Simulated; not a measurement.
## IrRh3 on several prototypes: a ranking of structure types by relaxed energy, step by step

Program: an electronic-structure code, Python API.

Typed at the interpreter:
```pycon
>>> import warnings
>>> import dft
>>> import numpy as np
>>> import spglib
>>> def reo3(A, B, a):
...     return (
...         dft.Lattice.cubic(a)
...         .space_group(221)
...         .atom(A, (0, 0, 0))
...         .atom(B, (0.5, 0, 0))
...     )
...
>>> def fe3al(A, B, a):
...     return (
...         dft.Lattice.fcc(a)
...         .space_group(225)
...         .atom(A, (0, 0, 0))
...         .atom(B, (0.5, 0.5, 0.5))
...         .atom(B, (0.25, 0.25, 0.25))
...         .primitive()
...     )
...
>>> def cu3au(first, second, a):
...     return (
...         dft.Lattice.cubic(a)
...         .space_group(221)
...         .atom(first, (0, 0, 0))
...         .atom(second, (0, 0.5, 0.5))
...     )
...
>>> def ground_state(name, crystal):
...     calc = crystal.calculation()
...     calc = calc.scf(max_iterations=200).functional('pbesol')
...     calc = calc.accuracy('low')
...     calc = calc.basis(16 * dft.Ha, xc_grid=3)
...     calc = calc.kpoints(spacing=0.39)
...     calc = calc.occupations('fermi_dirac', width=0.1).stress()
...     calc = calc.band_table()
...     calc = calc.relax(force_tolerance=0.03, max_steps=40, cell=True)
...     return calc.run()
...
>>> def volume_per_atom(outcome):
...     return abs(np.linalg.det(outcome.lattice.cell_ang)) / len(outcome.lattice.sites)
...
>>> def pressure_gpa(outcome):
...     return float(np.trace(outcome.report['stress_gpa']) / 3)
...
>>> def space_group(outcome):
...     sites = outcome.report['lattice']['sites']
...     kinds = sorted({site['symbol'] for site in sites})
...     cell = (outcome.lattice.cell_ang, [site['position_frac'] for site in sites], [kinds.index(site['symbol']) for site in sites])
...     return spglib.get_spacegroup(cell, symprec=0.01)
...
>>> # a is a first guess in angstrom
>>> warnings.simplefilter('ignore', dft.DeckWarning)
>>> phases = {}
>>> phases['ReO3'] = reo3('Ir', 'Rh', 4.17)
>>> phases['Fe3Al'] = fe3al('Ir', 'Rh', 6.06)
>>> phases['Cu3Au'] = cu3au('Ir', 'Rh', 3.82)
>>> done = {name: ground_state(name, crystal) for name, crystal in phases.items()}
>>> energy = {name: o.report['energy_sigma0_ev'] / len(o.lattice.sites) for name, o in done.items()}
>>> lowest = min(energy.values())
>>> rows = [(name, len(o.lattice.sites), 1000 * (energy[name] - lowest), volume_per_atom(o), pressure_gpa(o), space_group(o)) for name, o in done.items()]
>>> rows.sort(key=lambda row: row[2])
>>> print('| phase | atoms | dE (meV/atom) | V (A^3/atom) | P (GPa) | space group |')
| phase | atoms | dE (meV/atom) | V (A^3/atom) | P (GPa) | space group |
>>> print('| --- | --- | --- | --- | --- | --- |')
| --- | --- | --- | --- | --- | --- |
>>> for row in rows:
...     print(f'| {row[0]} | {row[1]:d} | {row[2]:.1f} | {row[3]:.3f} | {row[4]:.2f} | {row[5]} |')
...
| Cu3Au | 4 | 0.0 | 13.631 | 0.00 | Pm-3m (221) |
| Fe3Al | 4 | 470.0 | 14.044 | -0.01 | Fm-3m (225) |
| ReO3 | 4 | 2155.8 | 25.561 | 0.00 | Pm-3m (221) |
```

Notes:
- These settings explore the input space; cutoff and mesh may be short of convergence.
- Spin is left out of this run.
- For the metals among these phases the mesh is modest: differences between phases can be off by up to 40 meV an atom.
- Pressure is positive in compression.
- Spin-orbit coupling, which matters for elements this heavy, is left out.
- The cells are built on prototypes, so most aren't the phase found in nature. Rows bear the name of their start, and a relaxation keeps or raises the symmetry. Differences under about 40 meV an atom lie within the error of mesh and functional.
- Timing: 41 s on 1 thread of Arm Neoverse V1, with other jobs on the host, peak memory 0.48 GiB.
